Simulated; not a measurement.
Level of theory: DFT PBE, scalar-relativistic, plane waves, PAW. All cells share a 420 eV cutoff and Γ-centred k meshes spaced at most about 0.3 Å⁻¹ (about 0.25 or finer for metals, 2π included). No spin polarisation.

These are static total energies at zero pressure.

Question: Which of these relaxed structures of Zr3ZnN2 is the lowest in energy?
A.

```xyz
6
Lattice="2.8541 -6.1634 0.0000 2.8541 6.1634 0.0000 0.0000 0.0000 3.0783" Properties=species:S:1:pos:R:3 pbc="T T T"
Zr    2.8541   -3.5538    0.0000
Zr    2.8541    3.5538    0.0000
Zr    2.8541    0.0000    1.5391
Zn    0.0000    0.0000    0.0000
N     1.4270   -3.0817    1.5391
N     1.4270    3.0817    1.5391
```

B.

```xyz
6
Lattice="5.9703 0.0000 0.0000 -2.9851 5.1704 0.0000 0.0000 0.0000 3.0938" Properties=species:S:1:pos:R:3 pbc="T T T"
Zr    2.9851    0.0000    0.0000
Zr   -1.4926    2.5852    0.0000
Zr    1.4926    2.5852    0.0000
Zn    0.0000    0.0000    0.0000
N     0.0000    3.4469    1.5469
N     2.9851    1.7235    1.5469
```

Answer: B. The other, A, lies 234 meV/atom higher. Forms: B P6/mmm; A Cmmm. Counting N atoms around Zn and Zr (those within 1.25 times the shortest such distance or 1.15 times the sum of covalent radii, 1.27 where that leaves under three; the shortest distance is added where it exceeds 1.18 times the sum of covalent radii; a slash parts the counts of unlike sites): B has Zr 4, Zn 12 from 3.8 Å; A has Zr 4/4 from 3.4 Å, Zn 8 from 3.7 Å. Both come from invented guesses.

Cells relaxed within their symmetry can be saddle points. Some candidate types were left out of the draw beforehand, so a known form may be missing.
